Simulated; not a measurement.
Level of theory: DFT PBE, scalar-relativistic, plane waves, PAW. Settings: cutoff 420 eV, Γ-centred meshes spaced at most about 0.3 Å⁻¹, and about 0.25 Å⁻¹ or finer for metals (2π included), Gaussian smearing. No spin polarisation.

All energies are static (0 K, no zero-point motion).

Compare these two cells of CdIn2O2, each relaxed at this level.

A.

```xyz
5
Lattice="-2.0135 2.0135 5.2975 2.0135 -2.0135 5.2975 2.0135 2.0135 -5.2975" Properties=species:S:1:pos:R:3 pbc="T T T"
Cd    0.0000    0.0000    0.0000
In    0.0000    0.0000    6.9122
In    0.0000    0.0000    3.6829
O     0.0000    2.0135    2.6488
O     2.0135    0.0000    2.6488
```

B.

```xyz
10
Lattice="3.4150 0.0000 0.0000 -1.7075 2.9575 0.0000 0.0000 0.0000 20.0863" Properties=species:S:1:pos:R:3 pbc="T T T"
Cd    0.0000    0.0000    0.0000
Cd    0.0000    0.0000   10.0431
In    0.0000    1.9717    3.5785
In    1.7075    0.9858   13.6217
In    0.0000    1.9717    6.4646
In    1.7075    0.9858   16.5077
O     0.0000    0.0000    2.7079
O     0.0000    0.0000   12.7511
O     0.0000    0.0000    7.3352
O     0.0000    0.0000   17.3783
```

**Question.** Which is lower in energy, and by how much?

**Answer.** B is lower, by 59 meV/atom. A has space group I4/mmm (No. 139), 17.2 Å³/atom and no gap on its mesh; B has space group P6_3/mmc (No. 194), 20.3 Å³/atom and no gap. Counting O atoms around Cd and In (those within 1.25 times the shortest such distance or 1.15 times the sum of covalent radii, 1.27 where that leaves under three; the shortest distance is added where it exceeds 1.18 times the sum of covalent radii), A has Cd 8 from 3.3 Å, In 4 and B has Cd 2 from 2.7 Å, In 3. The lower one is the more open, so pressure narrows the difference. Origin: A, invented; B, invented, then shaken at random and relaxed again.

Cells relaxed within their symmetry can be saddle points.
